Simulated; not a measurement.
**SrRh2: relaxing cell and atoms and elastic constants**

Program: an electronic-structure code. Level of theory: DFT LDA, scalar-relativistic, plane waves, PAW. These are calculated values, not measurements.

**1. Starting point**

Symmetry: Fd-3m, No. 227, cubic system. The conventional cell has a = 7.695 Å, b = 7.695 Å, c = 7.695 Å, α = 90.00°, β = 90.00°, γ = 90.00°. Around Sr (site symmetry -43m) lie 12 Rh at 3.19 Å and 4 Sr at 3.33 Å. Around Rh (site symmetry -3m) lie 6 Rh at 2.72 Å.

As a file:

```cif
data_structure
_symmetry_space_group_name_H-M 'Fd-3m:1'
_symmetry_Int_Tables_number 227
_cell_length_a 7.6950
_cell_length_b 7.6950
_cell_length_c 7.6950
_cell_angle_alpha 90.000
_cell_angle_beta 90.000
_cell_angle_gamma 90.000
_cell_volume 455.64
loop_
_atom_site_label
_atom_site_type_symbol
_atom_site_symmetry_multiplicity
_atom_site_Wyckoff_symbol
_atom_site_fract_x
_atom_site_fract_y
_atom_site_fract_z
_atom_site_occupancy
Sr1 Sr 8 b 0.00000 0.00000 0.50000 1
Rh1 Rh 16 c 0.12500 0.12500 0.12500 1
```

The structure comes from the Crystallography Open Database.

**2. Relaxing cell and atoms: SrRh2, no spin**

Input file input.yaml:

```yaml
crystal:
  lattice:
    - [0.0, 3.8475, 3.8475]
    - [3.8475, 0.0, 3.8475]
    - [3.8475, 3.8475, 0.0]
  atoms:
    - { symbol: Sr, position: [0.0, 0.0, 0.0] }
    - { symbol: Sr, position: [0.25, 0.25, 0.25] }
    - { symbol: Rh, position: [0.625, 0.625, 0.625] }
    - { symbol: Rh, position: [0.125, 0.625, 0.625] }
    - { symbol: Rh, position: [0.625, 0.625, 0.125] }
    - { symbol: Rh, position: [0.625, 0.125, 0.625] }
scf:
  occupations: { method: fermi_dirac, width: 0.05 }
output:
  forces: true
  stress: true
  eigenvalues: true
  dos: { method: tetrahedron, nscf_kmesh: { grid: [24, 24, 24] }, de: 0.02 }
  write_density: true
  write_potential: true
  elf: true
  volumetric_format: npy
hamiltonian:
  xc: lda
relax:
  f_tol: 0.005
  max_steps: 60
  cell: { stress_tol: 0.03 }
kpoints:
  mp_grid: { grid: [12, 12, 12] }
```

Command:

```sh
$ dft run input.yaml --threads 8 --pin off --max-ram 16384MiB --backend cpu --events-out ev --progress --plain --runs-dir out
```

Q: Estimate wall time and peak memory on 8 threads of Arm Neoverse V1, shared host.

About 35 s, with a peak of 1.4 GiB.
